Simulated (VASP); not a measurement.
# FeO (Wuestite): structure and properties in VASP, part 2 of 8

Wanted: the relaxed cell of FeO (Wuestite) and its properties. The start is a cell from a database of measured crystal structures.

VASP 6.6.1, plane waves and PAW; the level of theory is named at each step.

Still holding for the runs below: Oxides and halides of Fe are often magnetic insulators, and a metal at this level, without U or exact exchange, may be an artefact.

So far, largest spin moment in the PAW sphere (μB): step 2 (magnetic order: ferromagnetic) 3.69.

## Step 3: Magnetic order: antiferromagnetic, q = (0, 0, 1/2)

This step: r2SCAN, spin-polarised from an antiferromagnetic start; plane waves and PAW (Fe, O) (VASP 6.6.1).

System of this step: FeO (Wuestite). It takes space group R-3m (No. 166, trigonal). Conventional cell: a = 3.038 Å, b = 3.038 Å, c = 7.559 Å, α = 90.00°, β = 90.00°, γ = 120.00°. Nearest to Fe lie 6 O at 2.16 Å. Nearest to O lie 6 Fe at 2.16 Å. Farther neighbours and most contacts between anions are not listed.

Next, a pattern with opposite moments, which needs a doubled cell; q is given in the reciprocal vectors of the primitive cell.

INCAR reads:

```
SYSTEM = FeO
PREC = Accurate
ENCUT = 520
EDIFF = 1E-06
NELM = 100
ISMEAR = 0
SIGMA = 0.05
LREAL = .FALSE.
ALGO = Normal
METAGGA = R2SCAN
LASPH = .TRUE.
NBANDS = 22
ISPIN = 2
MAGMOM = 3 -3 0 0
LMAXMIX = 4
LORBIT = 11
LWAVE = .FALSE.
LCHARG = .FALSE.
KPAR = 4
ISIF = 2
```

POSCAR reads:

```
FeO
1.0
    1.5188209023      0.8768916568      2.5195772846
   -1.5188209023      0.8768916568      2.5195772846
    0.0000000000     -3.5075666270      5.0391545692
Fe O
2 2
Direct
    0.0000000000      0.0000000000      0.0000000000
    0.0000000000      0.0000000000      0.5000000000
    0.5000000000      0.5000000000      0.2500000000
    0.5000000000      0.5000000000      0.7500000000
```

KPOINTS reads:

```
Automatic mesh
0
Gamma
9 9 5
0 0 0
```

PAW data sets: Fe and O (PBE family, release 64).

The run is started by

```console
> mpirun -np 4 vasp_std
```

The program printed:

```text
[banner, memory and clock lines left out]
running    4 mpi-ranks, on    1 nodes
 distrk:  each k-point on    1 cores,    4 groups
 distr:  one band on    1 cores,    1 groups

 POSCAR found type information on POSCAR FeO
 POSCAR found :  2 types and       4 ions
 [... a notice as in an earlier step ...]

 LDA part: xc-table for (None), standard interpolation
 POSCAR, INCAR and KPOINTS ok, starting setup
 FFT: planning ... GRIDC
 FFT: planning ... GRID_SOFT
 FFT: planning ... GRID
 WAVECAR not read
 entering main loop
       N       E                     dE             d eps       ncg     rms          rms(c)
DAV:   1     0.234444843916E+03    0.23444E+03   -0.13990E+04 10320   0.158E+03
DAV:   2    -0.248503535431E+02   -0.25930E+03   -0.23973E+03 10314   0.358E+02
DAV:   3    -0.555840315410E+02   -0.30734E+02   -0.29060E+02 12570   0.142E+02
DAV:   4    -0.566096860400E+02   -0.10257E+01   -0.10207E+01 11064   0.284E+01
DAV:   5    -0.566309129494E+02   -0.21227E-01   -0.21215E-01 12328   0.384E+00    0.247E+01
DAV:   6    -0.471991672825E+02    0.94317E+01   -0.71835E+01 13574   0.114E+02    0.327E+01
DAV:   7    -0.453257728342E+02    0.18734E+01   -0.12477E+01 10778   0.686E+01    0.147E+01
DAV:   8    -0.454460529838E+02   -0.12028E+00   -0.13538E+00 12456   0.865E+00    0.913E+00
DAV:   9    -0.454314390281E+02    0.14614E-01   -0.49565E-01 15994   0.745E+00    0.140E+00
DAV:  10    -0.454587628867E+02   -0.27324E-01   -0.12374E-01 14506   0.518E+00    0.726E-01
DAV:  11    -0.454603001307E+02   -0.15372E-02   -0.38984E-02 15048   0.237E+00    0.431E-01
DAV:  12    -0.454633855079E+02   -0.30854E-02   -0.85740E-03 15414   0.810E-01    0.501E-01
DAV:  13    -0.454595322449E+02    0.38533E-02   -0.14346E-02 14836   0.981E-01    0.369E-01
DAV:  14    -0.454581230214E+02    0.14092E-02   -0.12602E-02 15872   0.978E-01    0.210E-01
DAV:  15    -0.454588838673E+02   -0.76085E-03   -0.10102E-02 15420   0.766E-01    0.135E-01
DAV:  16    -0.454594607843E+02   -0.57692E-03   -0.13971E-03 15276   0.360E-01    0.866E-02
DAV:  17    -0.454595868557E+02   -0.12607E-03   -0.71227E-04 15288   0.277E-01    0.774E-02
DAV:  18    -0.454595185844E+02    0.68271E-04   -0.65207E-04 15094   0.355E-01    0.593E-02
DAV:  19    -0.454594631212E+02    0.55463E-04   -0.50923E-04 15968   0.234E-01    0.343E-02
DAV:  20    -0.454594579431E+02    0.51781E-05   -0.35442E-04 15808   0.151E-01    0.107E-02
DAV:  21    -0.454594735149E+02   -0.15572E-04   -0.23555E-05 14504   0.438E-02    0.486E-03
DAV:  22    -0.454594740252E+02   -0.51034E-06   -0.12194E-06  6422   0.183E-02
   1 F= -.45459474E+02 E0= -.45455759E+02  d E =-.743084E-02  mag=    -0.0000
```

It took 2.1 min on 4 MPI ranks of Intel Xeon 6975P-C (Granite Rapids), shared host; peak memory 1.2 GiB; 8.5 min of CPU time.

Parts of OUTCAR (step 3):

```text
  LATTYP: Found a base centered monoclinic cell.
 ALAT       =     5.3356194283
 B/A-ratio  =     0.5693138061
 C/A-ratio  =     0.9860804376
 COS(beta)  =    -0.3286934792

 Subroutine GETGRP returns: Found  4 space group operations
 (whereof  4 operations were pure point group operations)

The static configuration has the point symmetry C_2h.

 Found    115 irreducible k-points:

   k-points           NKPTS =    115   k-points in BZ     NKDIM =    115   number of bands    NBANDS=     22

   dimension x,y,z NGX =    24 NGY =   24 NGZ =   48
   dimension x,y,z NGXF=    48 NGYF=   48 NGZF=   96

   ENCUT  =  520.0 eV  38.22 Ry    6.18 a.u.   5.71  5.71 11.42*2*pi/ulx,y,z

   NELECT =      28.0000    total number of electrons

 E-fermi :   6.3649

 spin component 1
 k-point     1 :       0.0000    0.0000    0.0000
  band No.  band energies     occupation
    ...
     11       2.3654      1.00000
     12       3.5888      1.00000
     13       3.6361      1.00000
     14       6.1316      1.00000
     15       6.2316      0.99992
     16       6.9587      0.00000
     17       7.1409      0.00000
     18       8.7243      0.00000
     19       8.7802      0.00000
     20      10.8673      0.00000
    ...

 k-point     2 :       0.1111    0.0000    0.0000
  band No.  band energies     occupation
    ...
     11       2.6631      1.00000
     12       3.8776      1.00000
     13       3.9119      1.00000
     14       6.1188      1.00000
     15       6.2719      0.99572
     16       7.1456      0.00000
     17       7.7661      0.00000
     18       8.5758      0.00000
     19       8.6412      0.00000
     20      11.6593      0.00000
    ...

 k-point     3 :       0.2222    0.0000    0.0000
  band No.  band energies     occupation
    ...
     10       2.7313      1.00000
     11       2.8171      1.00000
     12       4.1749      1.00000
     13       4.2008      1.00000
     14       5.9770      1.00000
     15       6.5288      0.00000
     16       7.2385      0.00000
     17       8.4745      0.00000
     18       8.5469      0.00000
     19       9.2882      0.00000
    ...

 k-point     4 :       0.3333    0.0000    0.0000
  band No.  band energies     occupation
    ...
     10       2.7887      1.00000
     11       2.9022      1.00000
     12       4.1209      1.00000
     13       4.2298      1.00000
     14       5.9172      1.00000
     15       6.8019      0.00000
     16       7.4245      0.00000
     17       8.6055      0.00000
     18       8.7588      0.00000
     19      10.4775      0.00000
    ...

  Total       -2.0080081     -0.1427283     -2.2026985      0.0000000     -0.7453953      0.0000000
  in kB      -79.8940803     -5.6788337    -87.6403695      0.0000000    -29.6575846      0.0000000
  external PRESSURE =     -57.7377612 kB  Pullay stress =       0.0000000 kB

  energy-cutoff  :      520.00
  volume of cell :       40.27
      direct lattice vectors                 reciprocal lattice vectors
     1.518820902  0.876891657  2.519577285     0.329202738  0.190065290  0.132297324
    -1.518820902  0.876891657  2.519577285    -0.329202738  0.190065290  0.132297324
     0.000000000 -3.507566627  5.039154569     0.000000000 -0.190065290  0.066148662

 POSITION                                       TOTAL-FORCE (eV/Angst)
 -----------------------------------------------------------------------------------
      0.00000      0.00000      0.00000         0.000000      0.000000      0.000000
      0.00000     -1.75378      2.51958         0.000000      0.000000      0.000000
      0.00000      0.00000      3.77937        -0.000000      0.000000      0.000000
      0.00000     -1.75378      6.29894         0.000000     -0.000000     -0.000000
 -----------------------------------------------------------------------------------
    total drift:                               -0.000000     -0.000000     -0.000000

  FREE ENERGIE OF THE ION-ELECTRON SYSTEM (eV)
  ---------------------------------------------------
  free  energy   TOTEN  =       -45.4594740252 eV

  energy  without entropy=      -45.4520431849  energy(sigma->0) =      -45.45575861

 total charge
# of ion       s       p       d       tot
------------------------------------------
    1        0.275   0.353   6.089   6.717
    2        0.275   0.353   6.089   6.717
    3        1.561   3.468   0.000   5.029
    4        1.561   3.468   0.000   5.029
--------------------------------------------------
tot          3.673   7.642  12.178  23.492

 magnetization (x)
# of ion       s       p       d       tot
------------------------------------------
    1        0.010   0.005   3.558   3.573
    2       -0.010  -0.005  -3.558  -3.573
    3        0.000   0.000   0.000   0.000
    4        0.000   0.000   0.000   0.000
--------------------------------------------------
tot          0.000   0.000   0.000   0.000

[... 6 further parts left out ...]
```

At this level the cell is under a tension of 5.8 GPa, so at these settings it is away from equilibrium.

Numbers from this step:

```yaml
scf_cycles: 22
electrons: 28
bands: 22
irreducible_k_points: 115
symmetry_operations: 4
free_energy_toten: -45.46 eV
energy_at_zero_smearing: -45.46 eV
fermi_energy: 6.365 eV
pressure: -5.774 GPa
```

Spin moment in the PAW sphere by atom:

| atom | spin moment in the PAW sphere (μB) |
| --- | --- |
| Fe1 | 3.57 |
| Fe2 | -3.57 |
| O3 | 0.00 |
| O4 | 0.00 |

The energy lies +39.1 meV an atom from the first pattern. The run ends antiferromagnetic with a largest moment of 3.57 μB, and the mesh shows no gap.

## Step 4: Magnetic order: antiferromagnetic, q = (1/2, 1/2, 1/2)

Next, a pattern with opposite moments, which needs a doubled cell; q is given in the reciprocal vectors of the primitive cell.

INCAR is that of step 3.

POSCAR reads:

```
FeO
1.0
    3.0376418046      1.7537833136      5.0391545692
    0.0000000000      1.7537833136      5.0391545692
    1.5188209023     -0.8768916567      5.0391545692
Fe O
2 2
Direct
    0.0000000000      0.0000000000      0.0000000000
    0.5000000000      0.0000000000      0.0000000000
    0.7500000000      0.5000000000      0.5000000000
    0.2500000000      0.5000000000      0.5000000000
```

KPOINTS reads:

```
Automatic mesh
0
Gamma
9 9 9
0 0 0
```

The run is started by

```console
> mpirun -np 4 vasp_std
```

The program printed:

```text
[... set-up lines as in an earlier step ...]
 entering main loop
       N       E                     dE             d eps       ncg     rms          rms(c)
DAV:   1     0.233490293738E+03    0.23349E+03   -0.14081E+04  7632   0.159E+03
DAV:   2    -0.252889165410E+02   -0.25878E+03   -0.23899E+03  7632   0.358E+02
DAV:   3    -0.555982496234E+02   -0.30309E+02   -0.28705E+02  9192   0.142E+02
DAV:   4    -0.566218686668E+02   -0.10236E+01   -0.10186E+01  8166   0.283E+01
DAV:   5    -0.566437766804E+02   -0.21908E-01   -0.21893E-01  9164   0.387E+00    0.247E+01
DAV:   6    -0.472015604183E+02    0.94422E+01   -0.71322E+01  9944   0.114E+02    0.325E+01
DAV:   7    -0.453535235337E+02    0.18480E+01   -0.12444E+01  7962   0.683E+01    0.147E+01
DAV:   8    -0.454663758312E+02   -0.11285E+00   -0.13267E+00  8984   0.842E+00    0.914E+00
DAV:   9    -0.454562688203E+02    0.10107E-01   -0.63743E-01 11862   0.812E+00    0.148E+00
DAV:  10    -0.454868887207E+02   -0.30620E-01   -0.13550E-01 10698   0.538E+00    0.742E-01
DAV:  11    -0.454876703749E+02   -0.78165E-03   -0.36492E-02 11286   0.243E+00    0.288E-01
DAV:  12    -0.454889415579E+02   -0.12712E-02   -0.25442E-03 10056   0.608E-01    0.155E-01
DAV:  13    -0.454892120651E+02   -0.27051E-03   -0.40707E-04 10730   0.300E-01    0.117E-01
DAV:  14    -0.454893741381E+02   -0.16207E-03   -0.68729E-04 10980   0.172E-01    0.365E-02
DAV:  15    -0.454893770457E+02   -0.29077E-05   -0.26342E-05 11148   0.457E-02    0.163E-02
DAV:  16    -0.454893758895E+02    0.11562E-05   -0.16677E-05  8546   0.391E-02    0.802E-03
DAV:  17    -0.454893763568E+02   -0.46730E-06   -0.22833E-06  6172   0.357E-02
   1 F= -.45489376E+02 E0= -.45485697E+02  d E =-.735918E-02  mag=     0.0000
```

Run time: 4 min. Hardware: 4 MPI ranks; peak memory 1.6 GiB; 16 min of CPU time.

OUTCAR, selected parts (step 4):

```text
  LATTYP: Found a trigonal (rhomboedric) cell.
 ALAT       =     5.3356194283
 COS(alpha) =     0.8379408951

The static configuration has the point symmetry D_3d.

 Found     85 irreducible k-points:

   k-points           NKPTS =     85   k-points in BZ     NKDIM =     85   number of bands    NBANDS=     22

   dimension x,y,z NGX =    48 NGY =   40 NGZ =   40
   dimension x,y,z NGXF=    96 NGYF=   80 NGZF=   80

   ENCUT  =  520.0 eV  38.22 Ry    6.18 a.u.  11.42  9.92  9.92*2*pi/ulx,y,z

   NELECT =      28.0000    total number of electrons

 E-fermi :   6.3481

 spin component 1
 k-point     1 :       0.0000    0.0000    0.0000
  band No.  band energies     occupation
    ...
     11       2.3454      1.00000
     12       3.6052      1.00000
     13       3.6052      1.00000
     14       6.1899      1.00000
     15       6.1899      1.00000
     16       6.9018      0.00000
     17       7.1057      0.00000
     18       8.7160      0.00000
     19       8.7160      0.00000
     20      10.9943      0.00000
    ...

 k-point     2 :       0.1111   -0.0000   -0.0000
  band No.  band energies     occupation
    ...
     11       2.7596      1.00000
     12       3.6686      1.00000
     13       3.8808      1.00000
     14       6.1416      1.00000
     15       6.2861      0.96032
     16       7.0481      0.00000
     17       7.7082      0.00000
     18       8.5433      0.00000
     19       8.6912      0.00000
     20      11.7833      0.00000
    ...

 k-point     3 :       0.2222   -0.0000   -0.0000
  band No.  band energies     occupation
    ...
     10       2.8195      1.00000
     11       2.9045      1.00000
     12       3.8702      1.00000
     13       3.9332      1.00000
     14       6.0241      1.00000
     15       6.5342      0.00000
     16       7.1821      0.00000
     17       8.1147      0.00000
     18       8.6417      0.00000
     19       9.6472      0.00000
    ...

 k-point     4 :       0.3333   -0.0000    0.0000
  band No.  band energies     occupation
    ...
     10       2.8749      1.00000
     11       3.0223      1.00000
     12       3.8563      1.00000
     13       4.1068      1.00000
     14       5.8555      1.00000
     15       6.8081      0.00000
     16       7.4412      0.00000
     17       8.2994      0.00000
     18       8.6035      0.00000
     19      11.2797      0.00000
    ...

  Total       -2.0865589     -2.0865589     -0.3528397      0.0000000     -0.0000000      0.0000000
  in kB      -83.0194401    -83.0194401    -14.0386889      0.0000000     -0.0000000      0.0000000
  external PRESSURE =     -60.0258563 kB  Pullay stress =       0.0000000 kB

  energy-cutoff  :      520.00
  volume of cell :       40.27
      direct lattice vectors                 reciprocal lattice vectors
     3.037641805  1.753783314  5.039154569     0.329202738  0.190065290 -0.066148662
     0.000000000  1.753783314  5.039154569    -0.329202738  0.190065290  0.132297324
     1.518820902 -0.876891657  5.039154569     0.000000000 -0.380130579  0.132297324

 POSITION                                       TOTAL-FORCE (eV/Angst)
 -----------------------------------------------------------------------------------
      0.00000      0.00000      0.00000        -0.000000     -0.000000      0.000000
      1.51882      0.87689      2.51958         0.000000     -0.000000      0.000000
      3.03764      1.75378      8.81852        -0.000000      0.000000     -0.000000
      1.51882      0.87689      6.29894         0.000000      0.000000     -0.000000
 -----------------------------------------------------------------------------------
    total drift:                               -0.000000     -0.000000      0.000000

  FREE ENERGIE OF THE ION-ELECTRON SYSTEM (eV)
  ---------------------------------------------------
  free  energy   TOTEN  =       -45.4893763568 eV

  energy  without entropy=      -45.4820171742  energy(sigma->0) =      -45.48569677

 total charge
# of ion       s       p       d       tot
------------------------------------------
    1        0.275   0.353   6.089   6.716
    2        0.275   0.353   6.089   6.716
    3        1.561   3.468   0.000   5.029
    4        1.561   3.468   0.000   5.029
--------------------------------------------------
tot          3.672   7.642  12.177  23.491

 magnetization (x)
# of ion       s       p       d       tot
------------------------------------------
    1        0.010   0.003   3.560   3.573
    2       -0.010  -0.003  -3.560  -3.573
    3        0.000   0.000   0.000   0.000
    4        0.000   0.000   0.000   0.000
--------------------------------------------------
tot          0.000   0.000   0.000   0.000

[... 1 part as in an earlier step ...]

[... 6 further parts left out ...]
```

At this level the cell is under a tension of 6.0 GPa, so at these settings it is away from equilibrium.

This step gave:

* SCF cycles: 17
* irreducible k-points: 85
* symmetry operations: 12
* free energy (TOTEN): -45.49 eV
* energy at zero smearing: -45.49 eV
* Fermi energy: 6.348 eV
* pressure: -6.003 GPa

The energy lies +31.6 meV an atom from the first pattern. The run ends antiferromagnetic with a largest moment of 3.57 μB, and the mesh shows no gap.

[end of part 2 of 8]

[Lines on the potential files, build, host, timing and source positions are cut from VASP's logs without a mark.]

[Logs are printed without paths, hosts, clocks, repeated set-up lines and the standing remarks that a program may print on its own settings, such as how far it seeks lower states.]

[Hosts, paths, dates, database ids (printed as entryN), source tags and the programs' standing remarks are cut or masked in the printed files.]

[A measured line is paired with the nearest computed mode of its activity, which favours agreement.]

[In band tables of VASP the shares of atoms and orbitals are scaled to a sum of 1 inside the atoms' spheres.]
